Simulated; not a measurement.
All numbers below come from DFT PBE, scalar-relativistic, plane waves, PAW. Each cell gets a short relaxation within its symmetry: 420 eV, a coarse mesh through Γ, smearing of 0.2 eV, at most 16 steps to 0.08 eV/Å and 0.8 GPa. No spin polarisation. Energies are free energies per atom, good to about 0.1 eV/atom between metallic cells, end volumes are rough, and groups of ends are read at 0.1 Å.

Two unrelaxed guesses for TiRu4:

A.

```
Ti Ru
1.0
     2.65900    0.00000    0.00000
    -1.32950    2.30276    0.00000
     0.00000    0.00000   10.54000
Ti Ru
1 4
Direct
  0.00000 0.00000 0.00000
  0.66667 0.33333 0.40000
  0.33333 0.66667 0.60000
  0.66667 0.33333 0.80000
  0.33333 0.66667 0.20000
```

B.

```
Ti Ru
1.0
     2.79285    0.00000    0.00000
    -1.39643    2.41868    0.00000
     0.00000    0.00000    8.98036
Ti Ru
1 4
Direct
  0.00000 0.00000 0.00000
  0.33333 0.66667 0.86586
  0.33333 0.66667 0.37680
  0.66667 0.33333 0.13414
  0.66667 0.33333 0.62320
```

Question: Which is lower as given, and which after relaxing?

Answer: As given, A is lower by 2.30 eV/atom. Relaxed, both fall into the same structure. A goes from P-3m1 at 12.9 Å³/atom to P-3m1 at 14.3 Å³/atom and gains 0.14 eV/atom. B goes from P-3m1 at 12.1 Å³/atom to P-3m1 at 14.3 Å³/atom and gains 2.44 eV/atom. The closest pair in A goes from Ti–Ru and Ru–Ru at 2.61 Å to Ru–Ru at 2.61 Å. The closest pair in B goes from Ti–Ru at 2.01 Å to Ru–Ru at 2.60 Å. At the end, in A: around Ti lie 6 Ru at 2.72 Å and 6 Ti at 2.77 Å; around Ru on its first site lie 12 Ru at 2.61–2.77 Å; Ru on its second site has 9 Ru at 2.68–2.77 Å and 3 Ti at 2.72 Å.

Of two of the runs behind this (PBE cell relaxation; inputs of 5 atoms), the shorter took 12 s of wall time and the longer 23 s, on one thread of Intel Xeon Platinum 8488C (Sapphire Rapids). Launch command: `dft run input.yaml --threads 1 --pin off --max-ram 2560MiB --backend cpu --events-out ev --progress --plain --runs-dir out`. The hosts were shared, and the program was a development build.
